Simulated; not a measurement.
Method: DFT PBE, scalar-relativistic, plane waves, PAW. All cells share a 420 eV cutoff and Γ-centred k meshes spaced at most about 0.3 Å⁻¹ (about 0.25 or finer for metals, 2π included). No spin polarisation.

Each guess is relaxed in cell and atoms at zero pressure, on a coarse mesh first where it starts far from rest and then on a converged one. The steps can't lower the symmetry of the start, but it can rise. Energies are static (0 K, no zero-point motion).

Two unrelaxed guesses for AlMo3C:

Guess 1.

```xyz
5
Lattice="3.5103 0.0000 0.0000 0.0000 3.5103 0.0000 0.0000 0.0000 7.0987" Properties=species:S:1:pos:R:3 pbc="T T T"
Al    0.0000    0.0000    3.5494
Mo    0.0000    0.0000    0.0000
Mo    0.0000    1.7552    5.7690
Mo    1.7552    0.0000    1.3297
C     1.7552    1.7552    3.5494
```

Guess 2.

```xyz
5
Lattice="4.6133 0.0000 0.0000 0.0000 4.6133 0.0000 0.0000 0.0000 4.6133" Properties=species:S:1:pos:R:3 pbc="T T T"
Al    0.0000    0.0000    0.0000
Mo    0.0000    2.3067    2.3067
Mo    2.3067    0.0000    2.3067
Mo    2.3067    2.3067    0.0000
C     2.3067    2.3067    2.3067
```

Question: Which guess leads to the lower structure, and by how much?

Answer: Guess 2 ends lower, by 0.77 eV/atom. Guess 1: P-4m2 at 17.5 Å³/atom → P-4m2 at 14.4 Å³/atom; Guess 2: Pm-3m at 19.6 Å³/atom → Pm-3m (antiperovskite type) at 14.2 Å³/atom. Counting Al or Mo atoms around C (for each partner element, those within 1.25 times its shortest distance or 1.15 times the sum of covalent radii, where it is the nearest in units of that sum or under 1.3), the end of guess 1 has C 8 and the end of guess 2 has C 6. End of guess 1. Conventional cell: a = 2.945 Å, c = 8.291 Å. Al is surrounded by 4 C at 2.08 Å and 4 Mo at 2.53 Å; around Mo on a site of symmetry -4m2 lie 4 Mo at 2.56 Å and 4 Mo at 2.94 Å; C is surrounded by 4 Al at 2.08 Å and 4 Mo at 2.53 Å; 1 more site not described. End of guess 2. Conventional cell: a = 4.144 Å. Al is surrounded by 12 Mo at 2.93 Å; around Mo lie 2 C at 2.07 Å, 4 Al at 2.93 Å and 8 Mo at 2.93 Å; C has 6 Mo at 2.07 Å.

Cells without such a test can be saddle points. Shaken at random and relaxed again, the end of guess 2 came back.
